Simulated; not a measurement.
Trial structure of Be3Se2O, not yet relaxed:

```xyz
6
Lattice="4.5297 0.0000 0.0000 -2.2648 3.9228 0.0000 0.0000 0.0000 5.2514" Properties=species:S:1:pos:R:3 pbc="T T T"
Be    2.2648    0.0000    3.9709
Be   -1.1324    1.9614    3.9709
Be    1.1324    1.9614    3.9709
Se    0.0000    2.6152    1.2725
Se    2.2648    1.3076    1.2725
O     0.0000    0.0000    3.7578
```

Computed with DFT PBE, scalar-relativistic, plane waves, PAW. Plane waves to 420 eV, a k mesh through Γ of 6×6×4 on the computed 6-atom cell and Gaussian smearing (0.10 eV); no spin polarisation.

Formation energies are uncorrected and refer to the elements' standard structures at the same level (O₂ as a molecule).

**Question.** What does a single point on this coarse mesh give?

**Answer.** The pressure is -6.6 GPa (the mean over three directions, positive in compression), the largest force is 0.68 eV/Å, and the energy is +0.33 eV/atom against the elements. The shortest distance is 2.26 Å.

**Question.** How much does it gain on relaxing, and where does it end?

**Answer.** Relaxing gains under 0.1 eV/atom (the start's value is from the coarse mesh, so the gain is rough) in 16 ionic steps and ends at +0.27 eV/atom on the finer mesh. The symmetry goes from P6mm (No. 183) to P6/mmm (No. 191). The volume per atom grows by 1.1 %, from 15.6 to 15.7 Å³. The shortest distance goes from 2.26 Å (Be–Be) to 2.13 Å (Be–O and Be–Be). Conventional cell: a = 4.255 Å, c = 6.015 Å. Around Be lie 2 O at 2.13 Å and 4 Be at 2.13 Å; Se has 3 Se at 2.46 Å; O is surrounded by 6 Be at 2.13 Å.

The last run used a 12×12×8 mesh (in the run's order of axes) for its 6-atom cell and Gaussian smearing of 0.10 eV. No dispersion correction is applied, so the spacing and binding between layers, chains or molecules are poorly described. The reference form of Se is held partly by dispersion forces, which this level lacks. The relaxation can't lower the symmetry of the start. Symmetry constrained the relaxation, so the result can be a saddle point. Another cell of Be3Se2O relaxed alike, in P6_3/mmc, lies 1.07 eV/atom lower, so this cell isn't the stable form at this level.

Wall times, where recorded: PBE single point (3 runs, 6 atoms), 7.1 to 18 s each; PBE cell relaxation (3 runs, 6 to 12 atoms), 31 s to 5.6 min each. They ran on one thread of Intel Xeon at 2.7 GHz. Launch command: `dft run input.yaml --threads 1 --pin off --max-ram 2560MiB --backend cpu --events-out ev --progress --plain --runs-dir out`. This isn't a like-for-like benchmark. The hosts were shared with other jobs. The program was a development build.
